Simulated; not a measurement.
**LaNbO4 (scheelite structure)**

Computed with an electronic-structure code (plane waves, PAW, 420 eV cutoff): PBE, scalar-relativistic, no spin polarisation, Γ-centred 6×6×6 mesh, 0.05 eV Gaussian smearing; PAW files: the program's generated set soft_2.

```yaml
crystal:
  lattice:
    - [-2.71610, 2.71610, 5.86998]
    - [2.71610, -2.71610, 5.86998]
    - [2.71610, 2.71610, -5.86998]
  atoms:
    - { symbol: Nb, position: [0.25000, 0.75000, 0.50000] }
    - { symbol: Nb, position: [0.50000, 0.50000, 0.00000] }
    - { symbol: La, position: [0.75000, 0.25000, 0.50000] }
    - { symbol: La, position: [0.00000, 0.00000, 0.00000] }
    - { symbol: O, position: [0.08927, 0.99315, 0.41242] }
    - { symbol: O, position: [0.58073, 0.67686, 0.58758] }
    - { symbol: O, position: [0.74315, 0.83073, 0.40388] }
    - { symbol: O, position: [0.42686, 0.33927, 0.59612] }
    - { symbol: O, position: [0.66073, 0.25685, 0.08758] }
    - { symbol: O, position: [0.16927, 0.57314, 0.91242] }
    - { symbol: O, position: [0.00685, 0.41927, 0.09612] }
    - { symbol: O, position: [0.32314, 0.91073, 0.90388] }
```

The start was a prototype's sites filled with these elements; the Crystallography Open Database holds the compound in this structure.

Elastic constants come from the stress of slightly strained cells with relaxed atoms, in GPa, Voigt order xx, yy, zz, yz, xz, xy in the Cartesian frame of the vectors above.

```
180.5 106.3  69.2   0.0   0.0 -30.1
106.3 180.5  69.2   0.0   0.0  30.1
 69.2  69.2 152.6   0.0   0.0   0.0
  0.0   0.0   0.0  33.5   0.0   0.0
  0.0   0.0   0.0   0.0  33.5   0.0
-30.1  30.1   0.0   0.0   0.0  38.6
```

Is the crystal mechanically stable, and what are its polycrystalline moduli?

Stable against homogeneous strain: the smallest eigenvalue of the tensor is 10.2 GPa. Hill averages: K = 110 GPa, G = 31 GPa, E = 84 GPa, ν = 0.37.

The equation of state, an independent route, gives B0 = 108 GPa; its match is the Reuss value, 108 GPa, which holds for uniform pressure.

It ran for 13 min on 4 threads of Arm Neoverse V1, on a shared host, peak memory 1.3 GiB.

No spin–orbit coupling, a notable omission for heavy elements.
